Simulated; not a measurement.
A set of 12 reactions (hydrogenolysis), with CCSD(T)/CBS values in kJ/mol:

```json
{"reaction": "`C=CBC=[Se]` + H₂ → `BC=C` + `C=[Se]`", "ΔE": "7.2"}
{"reaction": "`C[SiH2][SiH2]CF` + H₂ → `FC[SiH3]` + `C[SiH3]`", "ΔE": "-18.8"}
{"reaction": "`C#[C][Sn]([F])([F])[Cl]` + H₂ → `C#[C][SnH]([F])[Cl]` + H–F", "ΔE": "25.4"}
{"reaction": "`CCCCO` + H₂ → `CCO` + `CC`", "ΔE": "-58.8"}
{"reaction": "`O[SiH2][CH2][SbH2]` + H₂ → `[SiH3][CH2][SbH2]` + H₂O", "ΔE": "72.3"}
{"reaction": "`NC(O)[SiH2]S` + H₂ → `OC[SiH2]S` + NH₃", "ΔE": "-66.7"}
{"reaction": "`OC(F)([SiH3])Cl` + H₂ → `OC([SiH3])Cl` + H–F", "ΔE": "-74.5"}
{"reaction": "`C[SiH2]CCF` + H₂ → `FCC[SiH3]` + CH₄", "ΔE": "-23.3"}
{"reaction": "`C[SiH2]CCF` + H₂ → `CC[SiH2]C` + H–F", "ΔE": "-99.3"}
{"reaction": "`C[SiH2]CCF` + H₂ → `C[SiH2]C` + `CF`", "ΔE": "-53.0"}
{"reaction": "`[CH3][SbH][S][AlH2]` + H₂ → `[CH3][SbH2]` + `[AlH2][SH]`", "ΔE": "43.8"}
{"reaction": "`O=[CH][SnH2][GeH3]` + H₂ → `O=[CH][SnH3]` + GeH₄", "ΔE": "34.7"}
```

Gas-phase electronic energies from the program, PBE0-D4/def2-TZVP geometries. CCSD(T)/CBS adds triple-zeta CCSD(T) − MP2 to the extrapolated MP2 energy (def2 sets, frozen cores). This one scheme is used for every species. Functionals use def2-TZVPP. Elements past krypton have def2 core potentials. For Ge, Sb, Se, Sn outer-core shells are correlated without core-valence functions, which leaves a few kJ/mol of doubt a bond. Scalar relativity is left out up to krypton. One conformer a species, not always the lowest.

Give the mean, mean absolute and largest difference (level minus CCSD(T)/CBS, kJ/mol) for: revPBE-D4, r2SCAN-D4, B97M-V, PBE0-D4, r2SCAN0-D4, CAM-B3LYP-D4, PBE-QIDH, BLYP, r2SCANh, LC-ωPBE, RPA@PBE/def2-TZVPP, SCS-MP2/def2-TZVPP, MP2/def2-QZVPP, MP2/CBS(def2). (Estimate.)

Computed: 
| level | mean | mean absolute | largest |
| --- | --- | --- | --- |
| revPBE-D4 | 9.3 | 9.6 | 22.5 |
| r2SCAN-D4 | 5.9 | 7.4 | 22.1 |
| B97M-V | -1.5 | 8.4 | -25.7 |
| PBE0-D4 | 0.6 | 5.0 | 8.7 |
| r2SCAN0-D4 | 0.8 | 4.5 | 12.3 |
| CAM-B3LYP-D4 | -2.0 | 7.9 | -15.5 |
| PBE-QIDH | -3.1 | 3.3 | -8.6 |
| BLYP | -4.2 | 10.9 | -17.7 |
| r2SCANh | 2.1 | 5.8 | 17.5 |
| LC-ωPBE | -5.8 | 8.1 | -20.7 |
| RPA@PBE/def2-TZVPP | -2.9 | 6.6 | -15.9 |
| SCS-MP2/def2-TZVPP | -3.0 | 4.1 | -10.1 |
| MP2/def2-QZVPP | 2.7 | 4.2 | 9.4 |
| MP2/CBS(def2) | 3.8 | 5.5 | 14.3 |

The largest T1 diagnostic in the set is 0.017, for `C=CBC=[Se]` (customary mark 0.02).

CCSD(T)/CBS is a level of theory with its own doubt, and the functionals carry their triple-zeta basis error, so these figures describe this set and don't rank the functionals.

Wall-clock times of runs on species here (2 to 15 atoms): revPBE-D4/def2-TZVPP single point (33 runs), 0.1 to 3.2 s each; CAM-B3LYP-D4/def2-TZVPP single point (33 runs), 0.1 to 5.5 s each; B3LYP-D4/def2-TZVPP single point (33 runs), 0.1 to 7 s each; B97M-V/def2-TZVPP single point (33 runs), 0.15 to 16 s each; PBE0-D4/def2-TZVP relaxation (33 runs), 0.15 s to 1.7 min each; PBE0-D4/def2-TZVP vibrational analysis (33 runs), 0.15 s to 4 min each. They ran on 2 to 4 threads of various AMD EPYC, Arm Neoverse and Intel Xeon processors (where recorded). Some hosts were shared, so the times are rough. The program was a development build.
